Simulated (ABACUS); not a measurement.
## TaSe2 in ABACUS: the effect of functional

Sheet: TaSe2, a sheet with vacuum.

```
Ta Se
1.0
     3.47173    0.00000    0.00000
    -1.73586    3.00660    0.00000
     0.00000    0.00000   30.33619
Ta Se
1 2
Direct
  0.66667 0.33333 0.30061
  0.33333 0.66667 0.35584
  0.33333 0.66667 0.24537
```

The cell was built by a generator and needn't be a form met in nature.

Alike in all runs:

* Program: ABACUS 3.10.1
* Task: single point
* Potentials or basis: SG15 ONCV 1.2 PBE
* Cutoff: 1184 eV
* Density cutoff: 4735 eV
* Basis: plane waves
* k mesh: 9 × 9 × 1
* Occupations: fermi-dirac, width 0.05 eV
* Spin: no spin polarisation

```csv
functional,largest force (eV/Å)
LDA,?
PBE,0.02
PBEsol,0.27
BLYP,0.21
AM05,0.28
```

Task: What does the run with functional LDA give?

Result: Largest force 0.61 eV/Å.

Caveats: the potentials were made for another functional, which shifts forces and pressure (some runs).

Time and hardware: 5 timed runs behind this (inputs of 3 atoms) took 4 to 5 min of wall time each (median 4.7 min), on 4 MPI ranks of Intel Xeon Platinum 8488C (Sapphire Rapids). The hosts were shared, so the times are rough.
